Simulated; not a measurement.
# A strain series on AlAs (zincblende): xy shear, engineering strain (angle)

AlAs (zincblende), relaxed with r2SCAN in a PAW code, then strained (xy shear, engineering strain (angle); angles, axes as in the cell below) with the atoms relaxed again within the symmetry that is left. Space group F-43m (No. 216), cubic; conventional cell a = 5.678 Å, 22.88 Å³ an atom. Around Al lie 4 As at 2.46 Å; around As lie 4 Al at 2.46 Å. The values are computed, spin-unpolarised, and not measurements.

```
Al As
1.0
     0.00000    2.83892    2.83892
     2.83892    0.00000    2.83892
     2.83892    2.83892    0.00000
Al As
1 1
Direct
  0.00000 0.00000 0.00000
  0.25000 0.25000 0.25000
```

Gaps are the least over each mesh (PBE 8×8×8, r2SCAN 8×8×8, HSE06 6×6×6 when unstrained) and the special points, which keep their unstrained names; stress is the change from the unstrained cell, compression positive.

| strain (%) | gap, PBE (eV) | gap, r2SCAN (eV) | gap, HSE06 (eV) | edges, HSE06 | xy stress, r2SCAN (GPa) | energy rise, r2SCAN (meV/atom) |
| --- | --- | --- | --- | --- | --- | --- |
| -4.0 | 1.204 | 1.544 | 1.828 | Γ → X | +2.34 | 6.7 |
| -3.34 | 1.258 | 1.601 | 1.884 | Γ → X | +1.95 | 4.6 |
| -1.95 | 1.357 | 1.706 | 1.986 | Γ → X | +1.14 | 1.6 |
| -1.0 | 1.413 | 1.765 | 2.044 | Γ → X | +0.58 | 0.4 |
| 0.0 | 1.460 | 1.815 | 2.093 | Γ → X | 0.00 | 0.0 |

Problem. Estimate the row for a strain of -5.0 %.

Solution.

| strain (%) | gap, PBE (eV) | gap, r2SCAN (eV) | gap, HSE06 (eV) | edges, HSE06 | xy stress, r2SCAN (GPa) | energy rise, r2SCAN (meV/atom) |
| --- | --- | --- | --- | --- | --- | --- |
| -5.0 | 1.117 | 1.451 | 1.738 | Γ → X | +2.92 | 10.4 |

The runs are scalar-relativistic, without spin-orbit coupling.

The meshes of the hybrids are coarse, so their gaps aren't converged to the digits shown.

Wall-clock times with 2 atoms in the input: PBE single point (6 runs), 1 to 6.7 s each on 2 to 4 threads; r2SCAN single point (6 runs), 2.2 to 13 s each on 2 to 4 threads; HSE06 single point (6 runs), 27 s to 2.7 min each on 2 to 4 threads, plus one NVIDIA H100 GPU for one of the runs. They ran on 2 to 4 threads of various AMD EPYC, Arm Neoverse and Intel Xeon processors (where recorded), plus one NVIDIA H100 GPU for one of the runs. This isn't a like-for-like benchmark. Some hosts were shared, and the program was a development build.
